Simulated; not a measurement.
Theory: DFT PBE, scalar-relativistic, plane waves, PAW. Cutoff 420 eV, Γ-centred meshes of about 0.25 Å⁻¹ or finer for metals and 0.3 Å⁻¹ for insulators (2π included), Gaussian smearing. Collinear spin where magnetic atoms keep a moment.

Temperature and zero-point effects are left out.

Two relaxed structures of CrPdN2:

A. (ferromagnetic moments up to 0.7 μB)

```
Cr Pd N
1.0
     1.38896    0.80192    6.20062
    -1.38896    0.80192    6.20062
     0.00000   -1.60383    6.20062
Cr Pd N
1 1 2
Cartesian
  0.0000 0.0000 0.0000
  0.0000 0.0000 9.3009
  0.0000 0.0000 7.3165
  0.0000 0.0000 11.2853
```

B. (opposed, unequal moments up to 0.5 μB)

```
Cr Pd N
1.0
     3.10122    0.00000    0.00000
     0.00000    3.10122    0.00000
     0.00000    0.00000    4.81964
Cr Pd N
1 1 2
Direct
  0.50000 0.50000 0.00000
  0.00000 0.00000 0.50000
  0.50000 0.00000 0.19495
  0.00000 0.50000 0.80505
```

Task: Which is lower in energy, and by how much?

Result: A is lower, by 9 meV/atom. A has the delafossite type, space group R-3m (No. 166), 10.4 Å³/atom and no gap on its mesh; B has Cr and Pd ordered on zinc blende sites, space group P-4m2 (No. 115), 11.6 Å³/atom and no gap. Counting N atoms around Cr and Pd (those within 1.25 times the shortest such distance or 1.15 times the sum of covalent radii), A has Cr 6, Pd 2 and B has Cr 4, Pd 4. Their magnetic states differ too, which can make part of the margin. The denser one is the lower, and pressure would at first widen the difference. In A, Cr is surrounded by 6 N at 1.95 Å; Pd is surrounded by 2 N at 1.98 Å; around N lie 3 Cr at 1.95 Å and 1 Pd at 1.98 Å. In B, Cr has 4 N at 1.81 Å; around Pd lie 4 N at 2.14 Å; N is surrounded by 2 Cr at 1.81 Å and 2 Pd at 2.14 Å. Both come from trial cells of a structure search.

The k mesh leaves some 4 meV/atom of noise in the energy of each metallic cell. The magnetic state reached may not be the lowest. A has imaginary phonons (to 163i cm⁻¹), so it is a saddle point at this level. Other cells relaxed within their symmetry can be saddle points. Some candidate types were left out of the draw beforehand, so a known form may be missing.

Wall time of the runs, where recorded: PBE cell relaxation (2 runs, 4 atoms), 1.8 to 5.3 min each on one thread; PBE phonon run, 8.7 min on 3 threads. They ran on Arm Neoverse V2. Launch command of the longest: `dft run input.yaml --threads 3 --pin off --max-ram 7680MiB --backend cpu --events-out ev --progress --plain --runs-dir out`. This isn't a like-for-like benchmark. The hosts were shared, so the times are rough. The program was a development build.
